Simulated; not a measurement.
A run on InP built on the h-MgO prototype left the output below. Cell and atoms come from a relaxation with r2SCAN+rVV10.

Structure:
```cif
data_structure
_symmetry_space_group_name_H-M 'P 1'
_symmetry_Int_Tables_number 1
_cell_length_a 4.3857
_cell_length_b 4.3857
_cell_length_c 5.9204
_cell_angle_alpha 90.000
_cell_angle_beta 90.000
_cell_angle_gamma 120.000
_cell_volume 98.62
loop_
_atom_site_label
_atom_site_type_symbol
_atom_site_fract_x
_atom_site_fract_y
_atom_site_fract_z
_atom_site_occupancy
In1 In 0.33333 0.66667 0.25000 1
In2 In 0.66667 0.33333 0.75000 1
P1 P 0.66667 0.33333 0.25000 1
P2 P 0.33333 0.66667 0.75000 1
```

Abridged output:
```
scf.n_extra_bands = 5 over 18 filled bands (N_el = 36.0): the run solves 23 bands
Functional definition: r2SCAN+rVV10
  parameter k0 = 0.174
  parameter k1 = 0.065
  parameter a1 = 4.9479
  exchange = r2scan_x(k0 = k0, k1 = k1, a1 = a1)
  correlation = r2scan_c + rvv10(11.95, 0.0093)
Crystal: 4 atoms, lattice volume = 98.619 Å³
Basis set: ecut = 500 eV, 2475 PW (Γ)
Symmetry: 24 space group operations
Space group: P63/mmc (ITA 194)
k-points: 76 of 864
preconditioner: auto → LDOS  [metal: Δε(μ)=0.031 eV  σ=0.030 eV  ℏωp=22.4 eV  β→1.0]
rVV10 density: all electrons in the spheres
Free energy (F): -12737.557767 eV
Internal energy: -12737.555094 eV  (E = F + TS)
E sigma→0 (E₀):  -12737.556431 eV
Entropy (-TS):   -0.002673 eV (-0.668 meV/atom)
Fermi energy:    7.342628 eV
--- Per-component energies (eV) ---
  E_band       = -115.228161
  E_kinetic    = 625.397631
  E_local      = -2762.650616
  E_nonlocal   = 803.803826
  E_hartree    = 1091.937854
  E_xc         = -512.325856
  E_vxc        = -340.441765
  E_paw        = -9523.205070
  E_vpaw       = -645.379606
  E_vtau       = 20.169776
  E_ewald      = -2462.262287
  E_core_change = 1.749407
  E_smearing   = -0.002673
--- Forces (eV/Å), atoms counted from 1 ---
  atom   1  In      0.00000      0.00000      0.00000
  atom   2  In      0.00000      0.00000      0.00000
  atom   3  P       0.00000      0.00000      0.00000
  atom   4  P       0.00000      0.00000      0.00000
--- Stress (GPa, compression-positive) ---
        0.007631       0.000000       0.000000
        0.000000       0.007631       0.000000
        0.000000       0.000000       0.099429
  P = ⅓ Tr σ = 0.0382 GPa (0.382 kbar)
--- Band table (eV; the first three rows and the last of 76) ---
  k-point 0: bands = […, 2.5103, 5.3082, 5.3082, 5.9547, 6.7655, 6.7655, 7.6058, 8.2570, 10.7272, 10.7272, …]
  k-point 1: bands = […, 2.9173, 5.3950, 5.3950, 6.1785, 6.6595, 6.6595, 6.7168, 9.1838, 10.7342, 10.7342, …]
  k-point 2: bands = […, 3.8096, 5.6400, 5.6400, 5.7016, 6.3721, 6.3721, 6.9127, 9.5345, 10.8566, 10.8566, …]
  k-point 75: bands = […, 0.9072, 0.9072, 3.5355, 3.5355, 7.3184, 7.3184, 10.3402, 10.3402, 12.1310, 12.1310, …]
```

The file bands.tsv (bands near the Fermi energy, numbered from 0, rounded):
```tsv
# k_distance	band_13	band_14	band_15	band_16	band_17	band_18	band_19	band_20	band_21
# fermi_ev = 7.342628
# [0, 0, 0] at k_distance = 0.000000
# [0.5, 0, 0] at k_distance = 0.827142
# [0.3333333333, 0.3333333333, 0] at k_distance = 1.304693
# [0, 0, 0.5] at k_distance = 2.397302
# [0.5, 0, 0.5] at k_distance = 3.224444
# [0.3333333333, 0.3333333333, 0.5] at k_distance = 3.701994
# levels_relative_to = fermi_ev
0.000	-2.034	-2.034	-1.388	-0.577	-0.577	0.263	0.914	3.385	3.385
0.827	-5.038	-3.352	-3.273	-1.759	-1.578	0.278	2.864	4.743	6.176
1.305	-5.433	-4.671	-2.607	-2.507	-2.507	3.656	3.656	3.942	5.562
2.397	-2.581	-1.348	-1.348	-1.348	-1.348	0.856	0.856	3.860	3.860
3.224	-6.375	-2.574	-2.574	-0.638	-0.638	2.025	2.025	3.111	3.111
3.702	-6.435	-3.807	-3.807	-0.024	-0.024	2.998	2.998	4.788	4.788
```
In order the rows are Γ, M, K, A, L, H.

Q: Which of these blocks stood in the input: relax, gw, phonons, dielectric, magnetization (spin_orbit)?

A: None of them. A single point prints forces and stress when the output block asks for them.

Q: Which k mesh was typed?

A: 12×12×6, Γ-centred. Other answers can fit too; this one was computed.

Q: How were the bands filled?

A: With smearing of width σ = 0.03 eV (Fermi-Dirac in this run).

r2SCAN+rVV10 gives no gap: the lowest nominally empty band dips 0.63 eV below the top of the last filled one (its bottom at Γ–A (0.33 of the way from Γ), the top at k = (0.083, 0.083, 1/6)), so the cell is a metal or semimetal at this level.

Command: `dft run input.yaml --threads 2 --pin off --max-ram 20275MiB --backend cpu --events-out ev --progress --plain --runs-dir out`.

Q: It took 11 s on 2 threads of AMD EPYC 7R13 Processor (Zen 3), with other jobs on the host, load about 2.1 per core. What peak of host memory did it reach?

A: About 1 GiB.

These are computed values for a spin-unpolarised cell that may be hypothetical; none is a measurement.

Spin-orbit coupling is left out, which matters wherever the heavy atoms make up the band edges.
